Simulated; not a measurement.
CaTiO3 in the cubic perovskite structure, relaxed with r2SCAN in a plane-wave code. It is cubic, Pm-3m (No. 221); a = 3.852 Å in the conventional setting, 11.43 Å³ an atom. Ca has 12 O at 2.72 Å; Ti has 6 O at 1.93 Å; O has 2 Ti at 1.93 Å and 4 Ca at 2.72 Å.

The axes x, y and z are those of this cell:
```xyz
5
Lattice="3.8520 0.0000 0.0000 0.0000 3.8520 0.0000 0.0000 0.0000 3.8520" Properties=species:S:1:pos:R:3 pbc="T T T"
Ca    0.0000    0.0000    0.0000
Ti    1.9260    1.9260    1.9260
O     1.9260    1.9260    0.0000
O     1.9260    0.0000    1.9260
O     0.0000    1.9260    1.9260
```

Unstrained: The PBE gap is indirect, 1.933 eV (R to Γ), below the direct gap of 2.376 eV at Γ. r2SCAN gives an indirect gap of 2.324 eV, from R to Γ; the least direct gap is 2.795 eV at Γ. HSE06 gives an indirect gap of 3.395 eV, from R to Γ; the least direct gap is 3.904 eV at Γ. Meshes: PBE 6×6×6, r2SCAN 6×6×6, HSE06 4×4×4. Strains are changes of length per length. After each strain the atoms were relaxed again with r2SCAN in this cell and within any symmetry left, so distortions that break it or need a larger cell weren't tested; points keep the names that they have in the unstrained zone. The cell comes from a prototype generator: it can be a known phase or a hypothetical one. Spin polarisation is off.

(1) Apply uniaxial +3.0 % along z, other directions held. How far does the gap move, against the unstrained cell?

(2) Apply uniaxial -1.0 % along z, other directions held. How far does the gap move, against the unstrained cell?

(3) Estimate what uniaxial -2.0 % along z, other directions held does to the gap.

(4) Apply uniaxial +1.0 % along z, other directions held. How far does the gap move, against the unstrained cell?

(5) Apply uniaxial -3.0 % along z, other directions held. How far does the gap move, against the unstrained cell?

(6) Apply uniaxial +4.0 % along z, other directions held. How far does the gap move, against the unstrained cell?

(7) Apply uniaxial -4.0 % along z, other directions held. How far does the gap move, against the unstrained cell?

(8) Estimate what uniaxial +2.0 % along z, other directions held does to the gap.

(9) Order the strained cells by their HSE06 gap, smallest first.
A. uniaxial +2.0 % along z, other directions held
B. uniaxial -3.0 % along z, other directions held
C. uniaxial +3.0 % along z, other directions held
D. uniaxial +4.0 % along z, other directions held
E. uniaxial -1.0 % along z, other directions held
F. uniaxial +1.0 % along z, other directions held
G. uniaxial -2.0 % along z, other directions held
H. uniaxial -4.0 % along z, other directions held

Answers

(1) PBE: the gap goes from 1.933 to 1.818 eV (-0.115 eV). r2SCAN: the gap goes from 2.324 to 2.200 eV (-0.124 eV). HSE06: the gap goes from 3.395 to 3.274 eV (-0.121 eV). The r2SCAN energy rises by 10.7 meV an atom.

(2) PBE: the gap goes from 1.933 to 1.932 eV (-0.001 eV). r2SCAN: the gap goes from 2.324 to 2.327 eV (+0.003 eV). HSE06: the gap goes from 3.395 to 3.403 eV (+0.008 eV). The r2SCAN energy rises by 1.4 meV an atom.

(3) PBE: the gap goes from 1.933 to 1.932 eV (-0.001 eV). r2SCAN: the gap goes from 2.324 to 2.332 eV (+0.008 eV). HSE06: the gap goes from 3.395 to 3.414 eV (+0.019 eV). The r2SCAN energy rises by 5.8 meV an atom.

(4) PBE: the gap goes from 1.933 to 1.893 eV (-0.040 eV). r2SCAN: the gap goes from 2.324 to 2.282 eV (-0.042 eV). HSE06: the gap goes from 3.395 to 3.353 eV (-0.042 eV). The r2SCAN energy rises by 1.3 meV an atom.

(5) PBE: the gap goes from 1.933 to 1.936 eV (+0.003 eV). r2SCAN: the gap goes from 2.324 to 2.338 eV (+0.014 eV). HSE06: the gap goes from 3.395 to 3.428 eV (+0.033 eV). The r2SCAN energy rises by 13.4 meV an atom.

(6) PBE: the gap goes from 1.933 to 1.783 eV (-0.150 eV). r2SCAN: the gap goes from 2.324 to 2.162 eV (-0.162 eV). HSE06: the gap goes from 3.395 to 3.237 eV (-0.158 eV). The r2SCAN energy rises by 18.4 meV an atom.

(7) PBE: the gap goes from 1.933 to 1.941 eV (+0.008 eV). r2SCAN: the gap goes from 2.324 to 2.348 eV (+0.024 eV). HSE06: the gap goes from 3.395 to 3.444 eV (+0.049 eV). The r2SCAN energy rises by 24.7 meV an atom.

(8) PBE: the gap goes from 1.933 to 1.855 eV (-0.078 eV). r2SCAN: the gap goes from 2.324 to 2.240 eV (-0.084 eV). HSE06: the gap goes from 3.395 to 3.313 eV (-0.082 eV). The r2SCAN energy rises by 4.9 meV an atom.

(9) D (3.24 eV), C (3.27 eV), A (3.31 eV), F (3.35 eV), E (3.40 eV), G (3.41 eV), B (3.43 eV), H (3.44 eV).

The meshes of the hybrids are coarse, so their gaps aren't converged to the digits shown.

Wall times with 5 atoms in the input: PBE single point (9 runs), 1.1 to 1.7 s each on 2 threads; r2SCAN single point (9 runs), 2.2 to 4 s each on 2 threads; HSE06 single point (9 runs), 16 to 70 s each on one NVIDIA H100 GPU, with 2 threads. They ran on 2 threads of AMD EPYC 7R13 (Zen 3), plus one NVIDIA H100 GPU for 9 of the runs. Each time covers all that its run computed. The hosts were shared, so the times are rough. The program was a development build.
